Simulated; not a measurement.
**Two states of NbCrF₆**

```yaml
crystal:
  lattice:
    - [0.06540, 5.59770, -0.02703]
    - [5.64851, 0.06540, -0.06177]
    - [2.90408, 2.85217, -4.19533]
  atoms:
    - { symbol: Nb, position: [0.01204, 0.99635, 0.98959] }
    - { symbol: Cr, position: [0.49894, 0.50085, 0.00360] }
    - { symbol: F, position: [0.25199, 0.25130, 0.99289] }
    - { symbol: F, position: [0.25116, 0.75775, 0.00058] }
    - { symbol: F, position: [0.74694, 0.75505, 0.00837] }
    - { symbol: F, position: [0.75883, 0.24356, 0.00959] }
    - { symbol: F, position: [0.22208, 0.22319, 0.56868] }
    - { symbol: F, position: [0.77435, 0.79303, 0.42654] }
```

Level: r2SCAN; 500 eV; 4×4×4 (shifted by 0.5, 0.5, 0.5 steps) mesh; fermi-dirac occupations (width 0.1 eV); the program, fixed geometry.

State A: Nb1 up, Cr2 up (collinear spin). State B: Nb1 up, Cr2 down (collinear spin).

Problem. Compare the two self-consistent states.

Solution. State B is lower by 7.2 meV an atom at zero smearing; in free energy at this smearing B lies -6.6 meV an atom from A.

```json
{"state": "A", "free energy (meV/atom)": "6.6", "largest moment in a small sphere (μB)": "3.17", "net moment (μB/cell)": "5.00", "gap on mesh (eV)": "0.34", "pressure (GPa)": "11.8", "largest force (eV/Å)": "5.96"}
{"state": "B", "free energy (meV/atom)": "0.0", "largest moment in a small sphere (μB)": "3.14", "net moment (μB/cell)": "3.10", "gap on mesh (eV)": "0.37", "pressure (GPa)": "11.5", "largest force (eV/Å)": "5.94"}
```

Origin: a strained cell with displaced atoms, so it need not be a known compound. Caveats: an odd or shifted mesh can miss the band edges, so this level's true gap may be smaller; atoms or cell far from equilibrium.

Cost: of two timed runs behind this (inputs of 8 atoms), the shorter needed 3 min of wall time and the longer 3.3 min, on one thread (processor not recorded). The program was a development build.
